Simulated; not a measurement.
**Calculated with an electronic-structure code: Ca2CdAs, relaxation**

Launch command:

```bash
dft run input.yaml --threads 2 --pin off --max-ram 3584MiB --backend cpu --events-out ev --progress --plain --runs-dir out
```

Input:

```yaml
crystal:
  lattice:
    - [4.588234, 3.841797, 0.0]
    - [4.588234, -3.841797, 0.0]
    - [0.0, 0.0, -5.835774]
  atoms:
    - { symbol: Ca, position: [0.683, 0.963, 0.722] }
    - { symbol: Ca, position: [0.317, 0.037, 0.222] }
    - { symbol: Ca, position: [0.963, 0.683, 0.278] }
    - { symbol: Ca, position: [0.037, 0.317, 0.778] }
    - { symbol: Cd, position: [0.5052, 0.5052, 0.0] }
    - { symbol: Cd, position: [0.4948, 0.4948, 0.5] }
    - { symbol: As, position: [0.2158, 0.7842, 0.75] }
    - { symbol: As, position: [0.7842, 0.2158, 0.25] }
  symmetry: { tolerance: 0.0003 }
kpoints:
  mp_grid: { grid: [5, 5, 5], shift: [0, 0, 0] }
magnetization:
  spin_polarized: false
scf:
  occupations: { method: fermi_dirac }
  lower_state_search: "off"
hamiltonian:
  pseudopotentials: { kind: paw }
  xc: pbe
basis:
  ecutwfc: 420
  fft_grid_basis: typed
relax:
  max_steps: 80
  f_tol: 0.03
output:
  forces: true
  stress: true
  eigenvalues: true
  bader: true
  populations: true
  elf: true
  write_potential: true
  volumetric_format: npy
  dos:
    e_range: [-12, 8]
    de: 0.05
    projected: { site_lists: { As: [As], Ca: [Ca], Cd: [Cd] } }
checkpoint:
  read: saved_state
```

Origin of the cell: a known structure type with other elements, at an estimated volume, so it need not be a known compound.

The smearing width isn't typed, so it takes its default of 0.1 eV.

The saved state is a converged single point of the same cell.

Steps:

| step | ΔF (meV/atom) | max force component (eV/Å) | SCF iterations | step was |
| --- | --- | --- | --- | --- |
| 1 | 0.0 | 2.413 | 8 | accepted |
| 2 | -97.8 | 1.186 | 6 | accepted |
| 3 | -138.1 | 0.143 | 6 | accepted |
| 4 | -141.2 | 0.034 | 7 | accepted |
| 5 | -141.3 | 0.019 | 6 | accepted |

Before:

Space group C222_1 (No. 20); the run's cell has a = 5.984 Å, b = 5.984 Å, c = 5.836 Å, α = 90.00°, β = 90.00°, γ = 79.88°. Shortest distances: As–Cd 2.63 Å, Cd–Cd 2.92 Å, As–Ca 3.17 Å, Ca–Ca 3.26 Å, Ca–Cd 3.44 Å.

The relaxed structure.

Space group C222_1 (No. 20); the run's cell has a = 5.984 Å, b = 5.984 Å, c = 5.836 Å, α = 90.00°, β = 90.00°, γ = 79.88°. Shortest distances: Cd–Cd 2.92 Å, As–Ca 2.94 Å, As–Cd 3.00 Å, Ca–Ca 3.41 Å, Ca–Cd 3.43 Å.

```xyz
8
Lattice="4.5882 3.8418 0.0000 4.5882 -3.8418 0.0000 0.0000 0.0000 -5.8358" Properties=species:S:1:pos:R:3 pbc="T T T"
Ca    7.4693   -1.1747   -4.3772
Ca    1.7071    1.1747   -1.4593
Ca    7.4693    1.1747   -1.4586
Ca    1.7071   -1.1747   -4.3765
Cd    4.5983    0.0000    0.0000
Cd    4.5782    0.0000   -2.9179
As    4.5882   -2.6212   -4.3768
As    4.5882    2.6212   -1.4589
```

```
Free energy lowered by                                                                 : 141.3 meV/atom
Final pressure                                                                         : 0.43 GPa
Relaxation steps listed                                                                : 5
Formation energy (elements under the same functional, gases as molecules, uncorrected) : -0.608 eV/atom
```

Caveats: the SCF threshold is looser than advised for a stress; the relaxation held the start's symmetry, so the end may be a saddle point.

Time: 150 s of wall time on 2 CPU thread(s) of a shared host, from a saved density.
